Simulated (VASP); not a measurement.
Here is a VASP 6.6.1 calculation.

File INCAR:

```
SYSTEM = CaF2
  PREC = Accurate
  ENCUT = 600
  EDIFF = 1E-6
  ISMEAR = 0
  SIGMA = 0.02
  LREAL = .FALSE.
  LASPH = .TRUE.
  NELM = 60
  ALGO = Fast
  ISIF = 3
  LWAVE = .FALSE.
  LCHARG = .FALSE.
  GGA = PE
  IVDW = 12
  IBRION = 2
  NSW = 100
  EDIFFG = -0.01
```

KPOINTS

```
regular mesh
0
G
  6 6 6
  0 0 0
```

Contents of POSCAR:

```
CaF2
1.0
    3.5841229521      0.0000000000      0.0000000000
   -1.7920614760      3.1039415268      0.0000000000
    0.0000000000      0.0000000000      4.3208170382
Ca F
1 2
Direct
    0.0000000000      0.0000000000      0.0000000000
    0.3333333333      0.6666666667      0.7773368549
    0.6666666667      0.3333333333      0.2226631451
```

Potentials or basis: VASP PAW PBE potentials, release 64 (Ca_sv, F).

The run is started by

```sh
$ cat potpaw_PBE.64/Ca_sv/POTCAR potpaw_PBE.64/F/POTCAR > POTCAR
$ mpirun -np 1 vasp_std > vasp.out
```

**Question.** Predict the band gap on the k mesh.

**Answer.** 6.55 eV, direct.

**Question.** Predict the space group after relaxing (to 0.05 Å).

**Answer.** P-3m1 (No. 164).

**Question.** Predict the dispersion energy per atom.

**Answer.** -0.134 eV.

**Question.** Estimate the relaxed volume.

**Answer.** 15.74 Å³/atom.

Final structure:
```
Ca F
1.0
     3.59001    0.00000    0.00000
    -1.79500    3.10904    0.00000
     0.00000    0.00000    4.23014
Ca F
1 2
Direct
  0.00000 0.00000 0.00000
  0.33333 0.66667 0.77227
  0.66667 0.33333 0.22773
```

A k mesh can miss the band edges.

Cost: the PBE+D3(BJ) cell relaxation behind this (3 atoms in its input) took 2.1 min (wall time) on one MPI rank of Intel Xeon Platinum 8488C (Sapphire Rapids). The host was shared with other jobs, which can slow a run.
